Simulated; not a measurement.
Computed with DFT PBE, scalar-relativistic, plane waves, PAW. Settings: cutoff 420 eV, Γ-centred meshes spaced at most about 0.3 Å⁻¹, and about 0.25 Å⁻¹ or finer for metals (2π included), Gaussian smearing. No spin polarisation.

All energies are static (0 K, no zero-point motion).

Two forms of HfSi₂N₂ were relaxed alike.

A. Space group I4/mmm (No. 139), tetragonal, a = 4.280 Å, c = 7.863 Å. Hf is surrounded by 4 N at 2.14 Å and 2 Si at 2.82 Å; Si is surrounded by 1 Si at 2.23 Å, 4 N at 2.41 Å and 1 Hf at 2.82 Å; N is surrounded by 2 Hf at 2.14 Å and 4 Si at 2.41 Å.

B. Space group Cmmm (No. 65), orthorhombic, a = 3.087 Å, b = 16.048 Å, c = 2.954 Å. Hf has 8 N at 2.26 Å, 4 Hf at 2.95–3.09 Å and 2 Si at 3.08 Å; Si is surrounded by 2 Si at 2.42 Å, 4 Si at 2.95–3.09 Å and 1 Hf at 3.08 Å; around N lie 1 N at 1.50 Å and 4 Hf at 2.26 Å.

Question: Which is lower in energy, and by how much?

Answer: A is lower, by 17 meV/atom. A has space group I4/mmm (No. 139), 14.4 Å³/atom and no gap on its mesh; B has space group Cmmm (No. 65), 14.6 Å³/atom and no gap. The shortest distance is 2.14 Å (Hf–N) in A and 1.50 Å (N–N) in B. A holds Si–Si pairs (shortest 2.23 Å); B holds Si–Si chains (shortest 2.42 Å) and N–N pairs (shortest 1.50 Å). Even the lower one lies +0.13 eV/atom against the reference forms of the elements (uncorrected), a margin that errors in the energy of the gaseous reference can exceed. Both come from invented guesses. The lowest form computed isn't among them: it has space group P-3m1 (No. 164), 15.1 Å³/atom and lies 0.44 eV/atom below the best shown.

The k mesh leaves some 4 meV/atom of noise in the energy of each metallic cell. Spin–orbit coupling, which can matter for Hf, is left out. Cells relaxed within their symmetry can be saddle points. Some structure types and database cells were kept out of the candidates from the start, so a known form may be missing.
